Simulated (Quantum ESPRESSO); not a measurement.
A calculation with Quantum ESPRESSO 7.5 of Na2B (native input, structure typed inline):

The input pw.in:

```
&CONTROL
  calculation = 'scf'
  prefix = 'pwscf'
  outdir = './tmp'
  pseudo_dir = './pseudo'
  tprnfor = .true.
  tstress = .true.
  disk_io = 'low'
/
&SYSTEM
  ibrav = 0
  nat = 3
  ntyp = 2
  ecutwfc = 55
  ecutrho = 440
  nbnd = 17
  occupations = 'smearing'
  smearing = 'fd'
  degauss = 0.00367493
/
&ELECTRONS
  conv_thr = 6d-10
  electron_maxstep = 120
  mixing_beta = 0.5
/
ATOMIC_SPECIES
Na    22.9898 na_pbe_v1.5.uspp.F.UPF
B     10.8100 b_pbe_v1.4.uspp.F.UPF
CELL_PARAMETERS angstrom
   4.0781156900    0.0000000000    0.0000000000
   0.0000000000    4.0781156900    0.0000000000
   0.0000000000    0.0000000000    2.6864843200
ATOMIC_POSITIONS crystal
Na     0.0000000000    0.5000000000    0.5000000000
Na     0.5000000000    0.0000000000    0.5000000000
B      0.0000000000    0.0000000000    0.0000000000
K_POINTS automatic
7 7 10 0 0 0
```

pp_density.in

```
&INPUTPP
  prefix = 'pwscf'
  outdir = './tmp'
  filplot = 'density.dat'
  plot_num = 0
/
&PLOT
  nfile = 1
  filepp(1) = 'density.dat'
  iflag = 3
  output_format = 6
  fileout = 'density.cube'
/
```

pp_potential.in

```
&INPUTPP
  prefix = 'pwscf'
  outdir = './tmp'
  filplot = 'potential.dat'
  plot_num = 11
/
&PLOT
  nfile = 1
  filepp(1) = 'potential.dat'
  iflag = 3
  output_format = 6
  fileout = 'potential.cube'
/
```

Potentials or basis: SSSP 1.3 efficiency PBE.

Command:

```console
$ OMP_NUM_THREADS=1 pw.x -in pw.in > pw.out
$ OMP_NUM_THREADS=1 pp.x -in pp_density.in > pp_density.out
$ OMP_NUM_THREADS=1 pp.x -in pp_potential.in > pp_potential.out
```

The cell was built by a generator and needn't be a form met in nature.

**Question.** Write the same calculation in another form: ASE script, structure typed inline.

**Answer.** As run:

Contents of run.py:

```python
import numpy as np
from ase.calculators.espresso import Espresso, EspressoProfile
from ase import Atoms

atoms = Atoms(['Na', 'Na', 'B'],
              cell=[[4.07811569, 0.0, 0.0], [0.0, 4.07811569, 0.0], [0.0, 0.0, 2.68648432]],
              scaled_positions=[[0.0, 0.5, 0.5], [0.5, 0.0, 0.5], [0.0, 0.0, 0.0]],
              pbc=True)

input_data = {
    'control': {'calculation': 'scf', 'prefix': 'pwscf', 'outdir': './tmp', 'tprnfor': True, 'tstress': True, 'disk_io': 'nowf'},
    'system': {'ecutwfc': 55.0, 'ecutrho': 440.0, 'nbnd': 17, 'occupations': 'smearing', 'smearing': 'fd', 'degauss': 0.00367493},
    'electrons': {'conv_thr': 6e-10, 'electron_maxstep': 120, 'mixing_beta': 0.5},
}
pseudopotentials = {'Na': 'na_pbe_v1.5.uspp.F.UPF', 'B': 'b_pbe_v1.4.uspp.F.UPF'}
profile = EspressoProfile(command='pw.x', pseudo_dir='pseudo')
dft = Espresso(profile=profile, input_data=input_data, pseudopotentials=pseudopotentials, kpts=(7, 7, 10), koffset=(0, 0, 0))
atoms.calc = dft

print(f'energy {atoms.get_potential_energy():.8f} eV')
print('forces (eV/A)')
print(np.round(atoms.get_forces(), 6))
print('stress (eV/A^3, Voigt)')
print(np.round(atoms.get_stress(), 8))
print(f'Fermi level {dft.get_fermi_level():.4f} eV')
```

Potentials or basis: SSSP 1.3 efficiency PBE.

The run is started by

```console
$ OMP_NUM_THREADS=1 python run.py
```

Both were run:

|  | native input, structure typed inline | ASE script, structure typed inline |
| --- | --- | --- |
| Pressure | 19.9 GPa | 19.9 GPa |
| Band gap on the k mesh | none (metal or under the smearing width) | none (metal or under the smearing width) |

Keys that steer only the numerical path or the files written may differ.

Caveat: so large a pressure means that the cell lies far from this level's equilibrium, or that cutoff or potentials fall short.

Time and hardware: of two timed runs behind this (PBE single point; inputs of 3 atoms), the shorter took 24 s of wall time and the longer 28 s, on one thread of Intel Xeon Platinum 8488C (Sapphire Rapids). The hosts were shared with other jobs, which can slow a run.
